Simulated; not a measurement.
# Two states of Tl2Cr10Se15S

```yaml
crystal:
  lattice:
    - [0.04705, 7.22443, 0.04399]
    - [9.15362, -1.74490, -0.10759]
    - [2.33725, 3.57414, -9.05975]
  atoms:
    - { symbol: Se, position: [0.11962, 0.82387, 0.66535] }
    - { symbol: Se, position: [0.66483, 0.86969, 0.63329] }
    - { symbol: Se, position: [0.37881, 0.16174, 0.35029] }
    - { symbol: Se, position: [0.86161, 0.14547, 0.33031] }
    - { symbol: Cr, position: [0.45389, 0.58227, 0.84114] }
    - { symbol: Cr, position: [0.97521, 0.59466, 0.82200] }
    - { symbol: Cr, position: [0.02110, 0.39437, 0.16110] }
    - { symbol: Cr, position: [0.54838, 0.37894, 0.17455] }
    - { symbol: Se, position: [0.32969, 0.33487, 0.01219] }
    - { symbol: Se, position: [0.82368, 0.35385, 0.99590] }
    - { symbol: Se, position: [0.12020, 0.68915, 0.00524] }
    - { symbol: S, position: [0.67175, 0.67028, 0.01494] }
    - { symbol: Cr, position: [0.28462, 0.30843, 0.53116] }
    - { symbol: Cr, position: [0.83001, 0.30162, 0.52230] }
    - { symbol: Cr, position: [0.14266, 0.68408, 0.47922] }
    - { symbol: Cr, position: [0.67020, 0.66232, 0.51181] }
    - { symbol: Se, position: [0.45001, 0.17082, 0.68335] }
    - { symbol: Se, position: [0.93571, 0.15953, 0.68955] }
    - { symbol: Se, position: [0.04282, 0.83660, 0.33272] }
    - { symbol: Se, position: [0.57407, 0.82750, 0.28943] }
    - { symbol: Se, position: [0.30419, 0.53692, 0.65899] }
    - { symbol: Se, position: [0.77741, 0.48705, 0.66732] }
    - { symbol: Se, position: [0.19880, 0.48247, 0.34633] }
    - { symbol: Se, position: [0.66505, 0.47693, 0.33772] }
    - { symbol: Cr, position: [0.00195, 0.01489, 0.49684] }
    - { symbol: Cr, position: [0.48705, 0.97930, 0.49843] }
    - { symbol: Tl, position: [0.00577, 0.00826, 0.00061] }
    - { symbol: Tl, position: [0.48796, 0.01496, 0.98682] }
```

Single point with r2SCAN, with U = 1.91 eV and J = 0.95 eV on Cr d (all-electron-ortho-atomic projectors). Cutoff 500 eV, PAW datasets, 3×2×2 (shifted by 0, 0.5, 0 steps) k mesh, fermi-dirac filling (width 0.1 eV).

State A: Cr5 up, Cr6 up, Cr7 up, Cr8 up, Cr13 up, Cr14 up, Cr15 up, Cr16 down, Cr25 down, Cr26 up (collinear spin). State B: Cr5 up, Cr6 up, Cr7 down, Cr8 up, Cr13 down, Cr14 down, Cr15 up, Cr16 down, Cr25 up, Cr26 up (collinear spin).

**Question.** Which state is lower, and how do they differ?

**Answer.** State A is lower by 3.9 meV an atom at zero smearing. So small a gap isn't resolved on this mesh where a state is a metal.

```json
{"state": "A", "free energy (meV/atom)": "0.0", "largest moment in a small sphere (μB)": "3.08", "net moment (μB/cell)": "18.01", "gap on mesh (eV)": "0.23", "pressure (GPa)": "1.8", "largest force (eV/Å)": "4.95"}
{"state": "B", "free energy (meV/atom)": "4.3", "largest moment in a small sphere (μB)": "2.97", "net moment (μB/cell)": "6.03", "gap on mesh (eV)": "0.34", "pressure (GPa)": "1.6", "largest force (eV/Å)": "5.01"}
```

Origin: a cell with a point defect, so it need not be a known compound. Caveats: another magnetic order, which this cell may not hold, can open a gap; the k mesh is coarse if the cell is a metal; atoms or cell far from equilibrium; the gap is not wide against the smearing; an odd or shifted mesh can miss the band edges, so this level's true gap may be smaller; no spin-orbit coupling, which can shift this gap by tenths of an eV.

Of two timed runs behind this (inputs of 28 atoms), the shorter needed 3.7 min of wall time and the longer 3.8 min, on 4 threads (processor not recorded). The program was a development build.
